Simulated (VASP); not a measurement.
# Settings for AlRu: energy along a vibration (SMASS = -2)

AlRu, atoms displaced along the mode, 2 atoms in the cell. R2SCAN, energy along a line of displacements; PAW potentials Ru, Al (PBE set). VASP 6.6.1.

Wanted: harmonic frequency within 1 %.

Mode: optical mode at Gamma along [111].

POSCAR of the starting run:
```
AlRu
1.0
    2.9916000000      0.0000000000      0.0000000000
    0.0000000000      2.9916000000      0.0000000000
    0.0000000000      0.0000000000      2.9916000000
Ru Al
1 1
Direct
    0.4967468226      0.4967468226      0.4967468226
    0.0121860597      0.0121860597      0.0121860597

    0.0024330514   0.0024330514   0.0024330514
   -0.0091139540  -0.0091139540  -0.0091139540
```

The series start from k mesh: 7 × 7 × 7; Cutoff (eV): 320; Step along the mode (Å): 0.02; Electronic threshold (eV): 1e-7; Smearing width (eV): 0.15; Precision and projection: Accurate, reciprocal space. Each series keeps the choices made before it, and each single choice may use up half of a tolerance.

## k mesh

| k mesh | Harmonic frequency (THz) |
|---|---|
| 3 × 3 × 3 | 9.848 |
| 4 × 4 × 4 | 9.6 |
| 5 × 5 × 5 | 9.705 |
| 7 × 7 × 7 | 9.635 |
| 8 × 8 × 8 | 9.664 |
| 10 × 10 × 10 | 9.736 |
| 13 × 13 × 13 (reference) | 9.689 |

Chosen: 8 × 8 × 8, the loosest value from which every tighter one stays within half of the tolerance.

## Cutoff (eV)

| Cutoff (eV) | Harmonic frequency (THz) |
|---|---|
| 170 | 9.507 |
| 210 | 9.468 |
| 240 | 9.586 |
| 280 | 9.579 |
| 320 | 9.664 |
| 360 (reference) | 9.617 |

Chosen: 240.

Also changed on the way: Step along the mode (Å): 0.08.

## All choices together

| Input | Harmonic frequency (THz) |
|---|---|
| defaults on a coarse mesh (naive) | 9.682 |
| chosen settings | 9.565 |
| reference settings throughout | 9.627 |

The chosen settings stay within the tolerance of the reference run, but the reference itself isn't shown to be converged in: Electronic threshold (eV), Smearing width (eV).

## The input

INCAR:
```
METAGGA = R2SCAN
LMIXTAU = T
PREC = Accurate
ENCUT = 240
EDIFF = 1E-7
ALGO = Normal
LREAL = F
LASPH = T
ISMEAR = 1
SIGMA = 0.15
ISYM = 0
LWAVE = F
LCHARG = F
IBRION = 0
SMASS = -2
POTIM = 1
NSW = 9
NELMIN = 4
KPAR = 2
```

KPOINTS:
```
Automatic mesh
0
Gamma
  8 8 8
  0 0 0
```

POSCAR:
```
AlRu
1.0
    2.9916000000      0.0000000000      0.0000000000
    0.0000000000      2.9916000000      0.0000000000
    0.0000000000      0.0000000000      2.9916000000
Ru Al
1 1
Direct
    0.4869872905      0.4869872905      0.4869872905
    0.0487442386      0.0487442386      0.0487442386

    0.0097322055   0.0097322055   0.0097322055
   -0.0364558161  -0.0364558161  -0.0364558161
```

Commands:
```
cat potpaw_PBE.64/Ru/POTCAR potpaw_PBE.64/Al/POTCAR > POTCAR
mpirun -np 2 vasp_std > vasp.out
```

The naive input happens to agree within the tolerance here, in 7.0 s.

Limits: NELMIN = 4 forces that many electronic steps, so a loose EDIFF looks better here than it is.

The chosen input took VASP 6.6.1 309 s on 2 cores (AMD EPYC 7R43 (Zen 3)), a shared host.

## An input that fails: POTIM multiplies the typed steps tenfold

It runs to its end, but against the unchanged starting input it is off by 2199 % in the harmonic frequency.

Changes against the starting input:
```
- POTIM = 1
+ POTIM = 10
```
